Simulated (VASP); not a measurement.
Set up this calculation in VASP 6.6.1, as the native input.

- Task: single point
- Functional: PBE
- Potentials or basis: VASP PAW PBE potentials, release 64 (Tl_d, H)
- Cutoff: 520 eV
- k mesh: 6 × 6 × 6
- Occupations: gaussian, width 0.05 eV
- Spin: no spin polarisation
- Dipole correction: no
- Further INCAR settings: ALGO = Normal; EDIFF = 1e-06; NBANDS = 14

The structure of TlH lies in POSCAR:

```
TlH
1.0
    0.0000000000      3.0220133464      3.0220133464
    3.0220133464      0.0000000000      3.0220133464
    3.0220133464      3.0220133464      0.0000000000
Tl H
1 1
Direct
    0.0000000000      0.0000000000      0.0000000000
    0.2500000000      0.2500000000      0.2500000000
```

The cell comes from a database or a generator and needn't be the stable form of this composition.

One way to write it, as run:

INCAR

```
PREC = Accurate
ENCUT = 520
EDIFF = 1E-6
ISMEAR = 0
SIGMA = 0.05
LREAL = False
LASPH = True
NELM = 80
ALGO = Normal
ISIF = 2
LWAVE = False
LCHARG = True
GGA = PE
LELF = True
LVHAR = True
NBANDS = 14
```

KPOINTS

```
Automatic mesh
0
Gamma
  6 6 6
```

Potentials or basis: VASP PAW PBE potentials, release 64 (Tl_d, H).

The run is started by

```bash
$ cat potpaw_PBE.64/Tl_d/POTCAR potpaw_PBE.64/H/POTCAR > POTCAR
$ mpirun -np 1 vasp_std > vasp.out
```

Results of the run:

| Property | Result |
| --- | --- |
| Pressure | -2.4 GPa |
| Band gap on the k mesh | none (metal or under the smearing width) |

Run time: 8.4 s on 1 thread of Intel(R) Xeon(R) Platinum 8375C CPU @ 2.90GHz (Ice Lake), with other jobs on the host, peak memory 0.17 GiB.
